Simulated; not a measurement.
Input and command of a plane-wave DFT calculation:

```yaml
crystal:
  lattice:
    - [3.8118714765, 0.0, 0.0]
    - [-1.9059357383, 3.3011775346, 0.0]
    - [0.0, 0.0, 11.9205992359]
  atoms:
    - { symbol: Li, position: [0.0, 0.0, 0.0057369948] }
    - { symbol: B, position: [0.6666666667, 0.3333333333, 0.0447599997] }
    - { symbol: Li, position: [0.3333333333, 0.6666666667, 0.1284074544] }
    - { symbol: B, position: [0.6666666667, 0.3333333333, 0.1786038711] }
    - { symbol: Li, position: [0.0, 0.0, 0.2521270408] }
    - { symbol: B, position: [0.6666666667, 0.3333333333, 0.3093949617] }
    - { symbol: Li, position: [0.3333333333, 0.6666666667, 0.375] }
    - { symbol: B, position: [0.6666666667, 0.3333333333, 0.4406050383] }
    - { symbol: Li, position: [0.0, 0.0, 0.4978729592] }
    - { symbol: B, position: [0.6666666667, 0.3333333333, 0.5713961289] }
    - { symbol: Li, position: [0.3333333333, 0.6666666667, 0.6215925456] }
    - { symbol: B, position: [0.6666666667, 0.3333333333, 0.7052400003] }
    - { symbol: Li, position: [0.0, 0.0, 0.7442630052] }
    - { symbol: B, position: [0.3333333333, 0.6666666667, 0.8053609259] }
    - { symbol: Li, position: [0.6666666667, 0.3333333333, 0.875] }
    - { symbol: B, position: [0.3333333333, 0.6666666667, 0.9446390741] }
basis:
  ecutwfc: 420
kpoints:
  mp_grid: { grid: [21, 21, 6] }
hamiltonian:
  xc: pbe
scf:
  occupations: { method: gaussian, width: 0.1 }
output:
  forces: true
  stress: true
  eigenvalues: true
```

```bash
dft run input.yaml --threads 1 --pin off --max-ram 2560MiB --backend cpu --events-out ev --progress --plain --runs-dir out
```

Processor: Arm Neoverse V1, 1 thread, on a host shared with other jobs.

Estimate time, memory and problem size.

About 2 min on 1 thread of Arm Neoverse V1, with other jobs on the host, peak memory 1 GiB. It solves 40 bands at 192 k points (the mesh reduced by the symmetry that the task leaves, which can be less than the crystal's) with about 2943 plane waves, in 8 SCF iterations.
